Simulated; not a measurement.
Molecular dynamics on a 2×2×2 supercell (24 atoms) of MoTe2 (fluorite), relaxed with r2SCAN. Forces come from PBEsol: a Nosé-Hoover thermostat at fixed volume, 800 K, steps of 1.5 fs. Classical nuclei, no spin polarisation; a few dozen steps show the first response, not equilibrium. The structure comes from a prototype and may be hypothetical.

```yaml
crystal:
  lattice:
    - [0.0, 6.6296635858, 6.6296635858]
    - [6.6296635858, 0.0, 6.6296635858]
    - [6.6296635858, 6.6296635858, 0.0]
  atoms:
    - { symbol: Mo, position: [0.0, 0.0, 0.0] }
    - { symbol: Te, position: [0.125, 0.125, 0.125] }
    - { symbol: Te, position: [0.375, 0.375, 0.375] }
    - { symbol: Mo, position: [0.0, 0.0, 0.5] }
    - { symbol: Te, position: [0.125, 0.125, 0.625] }
    - { symbol: Te, position: [0.375, 0.375, 0.875] }
    - { symbol: Mo, position: [0.0, 0.5, 0.0] }
    - { symbol: Te, position: [0.125, 0.625, 0.125] }
    - { symbol: Te, position: [0.375, 0.875, 0.375] }
    - { symbol: Mo, position: [0.0, 0.5, 0.5] }
    - { symbol: Te, position: [0.125, 0.625, 0.625] }
    - { symbol: Te, position: [0.375, 0.875, 0.875] }
    - { symbol: Mo, position: [0.5, 0.0, 0.0] }
    - { symbol: Te, position: [0.625, 0.125, 0.125] }
    - { symbol: Te, position: [0.875, 0.375, 0.375] }
    - { symbol: Mo, position: [0.5, 0.0, 0.5] }
    - { symbol: Te, position: [0.625, 0.125, 0.625] }
    - { symbol: Te, position: [0.875, 0.375, 0.875] }
    - { symbol: Mo, position: [0.5, 0.5, 0.0] }
    - { symbol: Te, position: [0.625, 0.625, 0.125] }
    - { symbol: Te, position: [0.875, 0.875, 0.375] }
    - { symbol: Mo, position: [0.5, 0.5, 0.5] }
    - { symbol: Te, position: [0.625, 0.625, 0.625] }
    - { symbol: Te, position: [0.875, 0.875, 0.875] }
kpoints:
  mp_grid: { grid: [2, 2, 2] }
hamiltonian:
  xc: pbesol
scf:
  occupations: { method: fermi_dirac, width: 0.069 }
md:
  ensemble: nvt_nose_hoover
  temperature: 800
  timestep: 1.5
  n_steps: 40
  initial_velocities: maxwell_boltzmann
  seed: 1215
```

Run as `dft run input.yaml --threads 4 --pin off --max-ram 3686MiB --backend cpu --events-out ev --progress --plain --runs-dir out`. It ended after 7.7 min on 4 threads of Arm Neoverse V1, with other jobs on the host, load about 0.5 per core; peak host memory 3 GiB.

```tsv
step	t (fs)	T (K)	free energy F from step 0 (meV/atom)	kinetic energy (meV/atom)	largest force (eV/Å)
0	0	800	0.0	99.1	0.00
1	1.5	799	0.1	99.0	0.07
2	3	797	0.3	98.8	0.13
3	4.5	794	0.7	98.4	0.20
4	6	790	1.2	97.9	0.27
5	7.5	784	1.9	97.2	0.33
6	9	778	2.8	96.3	0.39
7	10.5	770	3.7	95.4	0.46
8	12	761	4.9	94.2	0.52
9	13.5	751	6.1	93.0	0.59
10	15	739	7.5	91.6	0.66
11	16.5	727	9.0	90.1	0.72
12	18	714	10.7	88.5	0.79
13	19.5	700	12.5	86.7	0.85
14	21	685	14.3	84.9	0.92
15	22.5	670	16.3	82.9	0.99
16	24	653	18.4	80.9	1.05
17	25.5	636	20.5	78.8	1.11
18	27	618	22.8	76.6	1.18
19	28.5	600	25.1	74.3	1.24
20	30	581	27.5	72.0	1.31
21	31.5	562	29.9	69.7	1.37
22	33	543	32.4	67.3	1.43
23	34.5	523	34.8	64.8	1.49
24	36	504	37.4	62.4	1.54
25	37.5	484	39.9	60.0	1.60
26	39	465	42.4	57.6	1.65
27	40.5	446	44.9	55.2	1.71
```

The temperature goes from 800 K to 446 K in 40.5 fs. The thermostat hasn't had time to restore it. The atoms start on their lattice sites with kinetic energy alone, so much of it first passes into potential energy. By the last step the atoms have moved 0.15 Å in the root mean square, the drift of the whole cell taken out, 0.33 Å at most. The job's limit cut the run after 27 of 40 steps.

Positions (Å) and forces (eV/Å) at step 27:
```
Mo   0.015   0.025  -0.059    -0.120   0.101   0.224
Te   1.693   1.874   1.633    -0.606  -1.382   0.796
Te   4.928   4.982   4.967     0.380  -0.231  -0.248
Mo   3.203   3.297  -0.023     0.261   0.497  -0.137
Te   5.039   5.037   1.627    -0.208  -0.280   0.197
Te   8.441   8.111   5.204    -0.176   0.527  -1.449
Mo   3.375   0.023   3.353    -0.065   0.112  -0.413
Te   5.044   1.793   4.911    -0.136  -0.776   0.120
Te   8.218   4.911   8.392     0.299   0.603  -0.049
Mo   6.657   3.237   3.261     0.040   0.540  -0.400
Te   8.277   5.047   4.872    -0.699  -0.780   0.084
Te  11.668   8.309   8.320    -0.492  -0.104   0.113
Mo  -0.054   3.189   3.486     0.464   0.411  -0.455
Te   1.610   4.920   5.086    -0.291   0.066  -0.505
Te   5.008   8.241   8.210    -0.355   0.475   0.269
Mo   3.421   6.542   3.423    -0.418   0.280  -0.529
Te   4.979   8.213   5.003    -0.265   0.037   0.174
Te   8.411  11.551   8.267    -0.190   0.671   0.174
Mo   3.306   3.347   6.504     0.105  -0.044   0.794
Te   4.968   5.063   8.198     0.140  -0.771   0.693
Te   8.225   8.325  11.568     0.630  -0.190  -0.267
Mo   6.608   6.576   6.597     0.246   0.143   0.200
Te   8.189   8.306   8.190     0.309  -0.128   0.761
Te  11.366  11.604  11.609     1.151   0.226  -0.148
```
